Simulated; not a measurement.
# Notes on LuSi2Ir2

```
Ir Lu Si
1.0
     0.00000    4.09317    0.00000
     4.09317    0.00000    0.00000
     2.04659    2.04659   -4.75588
Ir Lu Si
2 1 2
Direct
  0.75000 0.25000 0.50000
  0.25000 0.75000 0.50000
  0.00000 0.00000 0.00000
  0.37500 0.37500 0.25000
  0.62500 0.62500 0.75000
```

Level: PBE, no spin polarisation; 420 eV; 9×9×9 Γ-centred mesh; gaussian occupations (width 0.0657 eV); the program, fixed geometry.

**Formation energy.** -0.99 eV an atom against the elements' usual phases (free molecules for gases, crystals otherwise, with no correction for O₂ or N₂), so it is bound against them; other compounds may still compete. Relaxing would lower it.
**Charges.** Bader charges in e: Lu +1.70, Si +0.85, Ir -1.70. In the mean Lu gives up most and Ir takes most.
**Forces.** The largest is on Si4 (and as large on other atoms): 1.41 eV/Å, components (0.00, 0.00, 1.41). It makes 120° with the line to a nearest neighbour, Ir1 at 2.37 Å.
**Electronic structure.** It is a metal, with about 1.7 states/eV a cell as the mean within 0.25 eV of the Fermi level, mostly Ir d (37 %), Lu d (27 %) and Si p (21 %).
**Stress.** The pressure is 6.0 GPa (compression positive), so with the atoms held at these fractions the cell would first expand; the forces are large, so a full relaxation may end otherwise. The principal stresses 2.9, 2.9, 12.0 GPa differ, so its shape would change too.

Origin: a known structure type with other elements, at an estimated volume, so it need not be a known compound.

Timing: the run behind this (5 atoms in its input) took 51 s on one thread (processor not recorded). The program was a development build.
